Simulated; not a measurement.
## What DFT gives for Ni2Te2Rh

```
Te Ni Rh
1.0
     2.08713    3.53977   -0.00251
    -2.07995    3.53563    0.06368
    -0.08969    0.04785    5.47851
Te Ni Rh
2 2 1
Direct
  0.33764 0.34582 0.28168
  0.68411 0.67294 0.79427
  0.04093 0.02218 0.04326
  0.06147 0.95318 0.50581
  0.71504 0.62665 0.22147
```

Method: r2SCAN, spin-orbit coupling; PAW, plane waves to 500 eV, 5×5×4 (shifted by 0.5, 0.5, 0.5 steps) mesh, fermi-dirac occupations (width 0.0386 eV), atoms fixed.

The state carries no moments; the state need not be the lowest.

Stress: The pressure is 25.6 GPa (compression positive), so with the atoms held at these fractions the cell would first expand; the forces are large, so a full relaxation may end otherwise. The principal stresses 18.0, 24.0, 34.9 GPa differ, so its shape would change too.
Electronic structure: It is a metal, with about 3.8 states/eV a cell as the mean within 0.25 eV of the Fermi level, mostly Ni d (53 %), Te p (24 %) and Rh d (13 %).
Forces: The largest is on Rh5: 5.17 eV/Å, components (-4.40, 0.49, 2.67). It makes 126° with the line to a nearest neighbour, Te1 at 2.26 Å.
Formation energy: 0.40 eV an atom against the elements' usual phases (free molecules for gases, crystals otherwise, with no correction for O₂ or N₂), so at this geometry it isn't bound against them. Relaxing would lower it.

Origin: a cell with a point defect, so it need not be a known compound. Caveats: the k mesh is coarse if the cell is a metal; atoms or cell far from equilibrium.

Cost: the run behind this (5 atoms in its input) took 11 min of wall time on 2 threads (processor not recorded). The program was a development build.
